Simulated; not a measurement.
Theory: DFT PBE, scalar-relativistic, plane waves, PAW. Cutoff 420 eV, Γ-centred 6×6×2 mesh (8-atom cell), Gaussian smearing of 0.02 eV, no spin polarisation.

Formation energies are uncorrected and count from the elements' standard states at the same level.

Question: Propose a candidate for a trigonal semiconductor that holds Cd and 2 more elements, with a gap near 0.8 eV, a formation energy near −0.45 eV/atom and a density near 5.46 g/cm³, in a cell of 8 atoms. Its symmetry should be P3m1 (No. 156).

Answer: Zn3CdTe4, space group P3m1 (No. 156). Zn on its first site is surrounded by 4 Te at 2.68–2.70 Å; Zn on its second site has 4 Te at 2.68–2.70 Å; Cd is surrounded by 4 Te at 2.80–2.85 Å; Te on its first site has 3 Zn at 2.70 Å and 1 Cd at 2.85 Å; 4 more sites not described.

```cif
data_structure
_symmetry_space_group_name_H-M 'P3m1'
_symmetry_Int_Tables_number 156
_cell_length_a 4.4319
_cell_length_b 4.4319
_cell_length_c 14.6492
_cell_angle_alpha 90.000
_cell_angle_beta 90.000
_cell_angle_gamma 120.000
_cell_volume 249.18
loop_
_atom_site_label
_atom_site_type_symbol
_atom_site_symmetry_multiplicity
_atom_site_Wyckoff_symbol
_atom_site_fract_x
_atom_site_fract_y
_atom_site_fract_z
_atom_site_occupancy
Zn1 Zn 1 b 0.33333 0.66667 0.50017 1
Zn2 Zn 1 c 0.66667 0.33333 0.25721 1
Zn3 Zn 1 c 0.66667 0.33333 0.74247 1
Cd1 Cd 1 b 0.33333 0.66667 0.00345 1
Te1 Te 1 b 0.33333 0.66667 0.19781 1
Te2 Te 1 b 0.33333 0.66667 0.68336 1
Te3 Te 1 c 0.66667 0.33333 0.44045 1
Te4 Te 1 c 0.66667 0.33333 0.92507 1
```

| Property | Result |
| --- | --- |
| Volume per atom | 31.15 Å³ |
| Density | 5.46 g/cm³ |
| Formation energy | −0.446 eV/atom |
| Gap on the 6×6×2 mesh of the 8-atom cell | 0.77 eV |

It was reached by relaxing an invented guess, and it needn't be the stable form of this composition. Other answers may fit too; this one was computed.

These runs have no spin–orbit coupling, which can matter for Te. Kohn–Sham gaps at this level usually fall short of measured ones. The missing spin–orbit coupling can work the other way here. The reference form of Te is held partly by dispersion forces, which this level lacks. Symmetry constrained the relaxation, so the result can be a saddle point.

Wall-clock times with 8 atoms in the input, where recorded: PBE single point, 3.2 s; PBE cell relaxation, 6.9 s. They ran on 4 threads of Intel Xeon 6975P-C (Granite Rapids). Launch command: `dft run input.yaml --threads 4 --pin off --max-ram 8192MiB --backend cpu --events-out ev --progress --plain --runs-dir out`. The times give a sense of scale, and aren't a controlled comparison. The hosts were shared, so the times are rough. The program was a development build.
